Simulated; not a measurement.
CrN:

```xyz
2
Lattice="0.0000 2.3764 2.3764 2.3764 0.0000 2.3764 2.3764 2.3764 0.0000" Properties=species:S:1:pos:R:3 pbc="T T T"
Cr    0.0000    0.0000    0.0000
N     1.1882    1.1882    1.1882
```

The cell comes from a database or a generator and needn't be the stable form of this composition.

- Program: an electronic-structure code
- Task: relaxation of cell and atoms
- Functional: LDA
- Potentials or basis: built-in PAW
- Cutoff: 420 eV (not typed: the program's choice for these potentials)
- k mesh: 10 × 10 × 10
- Occupations: fermi-dirac, width 0.05 eV
- Spin: collinear spin, ferromagnetic start
- Starting moments: [3.0, 0.0] μB

At the start: volume 13.42 Å³/atom.

Q: Where does the relaxation end?

A: It ends after 8 steps and the volume is 9.67 Å³/atom (-28.0 %); space group F-43m (No. 216, to 0.05 Å); moment 1.09 μB per cell.

Step by step:
```tsv
step	energy change (eV)	largest force (eV/Å)	volume (Å³)
1	0.0000	0.0000	26.84
2	-0.8306	0.0000	23.10
3	-1.2146	0.0000	19.73
4	-1.2206	0.0000	19.22
5	-1.2210	0.0000	19.38
6	-1.2131	0.0000	19.38
7	-1.2134	0.0000	19.33
8	-1.2131	0.0000	19.33
```

Final structure:
```
Cr N
1.0
     0.00000    2.13022    2.13022
     2.13022    0.00000    2.13022
     2.13022    2.13022    0.00000
Cr N
1 1
Direct
  0.00000 0.00000 0.00000
  0.25000 0.25000 0.25000
```

Caveat: the volume moved by over 15 %; the plane-wave basis is chosen anew once the cell has moved, so the energies of steps on either side of that aren't comparable; the pressure holds a Pulay correction of +0.7 GPa for the finite cutoff; a cell with one magnetic atom can't hold antiferromagnetic order, which such compounds often take; the PAW data sets come from PBE, with cores solved anew for the run's functional, which leaves a small shift of forces and pressure.

Timing: the LDA cell relaxation behind this (2 atoms in its input) needed 22 s of wall time on 2 threads of Intel Xeon Platinum 8488C (Sapphire Rapids), with a peak memory of 0.45 GiB. Launch command: `dft run input.yaml --threads 2 --pin off --max-ram 5632MiB --backend cpu --events-out ev --progress --plain --runs-dir out`. The host was shared, so the time is rough. The program was a development build.
